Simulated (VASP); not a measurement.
Runs of VASP 6.6.1 on SrTe. All rows change the cell; the cell of one of them follows. It takes space group F-43m (No. 216, cubic). Conventional cell: a = 7.576 Å, b = 7.576 Å, c = 7.576 Å, α = 90.00°, β = 90.00°, γ = 90.00°. Sr (site symmetry -43m) has 4 Te at 3.28 Å as nearest neighbours. Te (site symmetry -43m) is surrounded by 4 Sr at 3.28 Å. The cell was built by a generator and needn't be a form met in nature.

```csv
level,cell,smearing,gap on the mesh (eV),pressure (GPa)
r2SCAN,hydrostatic strain +1.7%,gaussian 0.01 eV,3.11,(a)
r2SCAN,epitaxial_111 strain -6.0%,gaussian 0.01 eV,3.03,1.2
PBE,hydrostatic strain +1.7%,fermi-dirac 0.02 eV,(b),-0.8
PBE,epitaxial_111 strain -6.0%,fermi-dirac 0.02 eV,2.59,1.3
```

Alike in all rows: task single point; potentials or basis VASP PAW PBE potentials, release 64 (Sr_sv, Te); no spin polarisation; k mesh 6 × 6 × 6; cutoff (eV) 520.

**Question.** Fill in the values left out.

**Answer.** (a) -1.0; (b) 2.66.

Caveats: spin-orbit coupling is left out, which moves the levels of the heavy elements; the PAW data sets were made with another functional, which shifts forces and pressure a little (some runs).

A k mesh can miss the band edges, and the runs leave out spin-orbit coupling on Sr, Te.

Wall time of the runs with 2 atoms in the input: PBE single point (2 runs), 22 to 36 s each; r2SCAN single point (2 runs), 67 s to 2 min each. They ran on one MPI rank of Intel Xeon Platinum 8488C (Sapphire Rapids). Launch command: `mpirun -np 1 vasp_std > vasp.out`. Each time covers all that its run computed. The hosts were shared, so the times are rough.
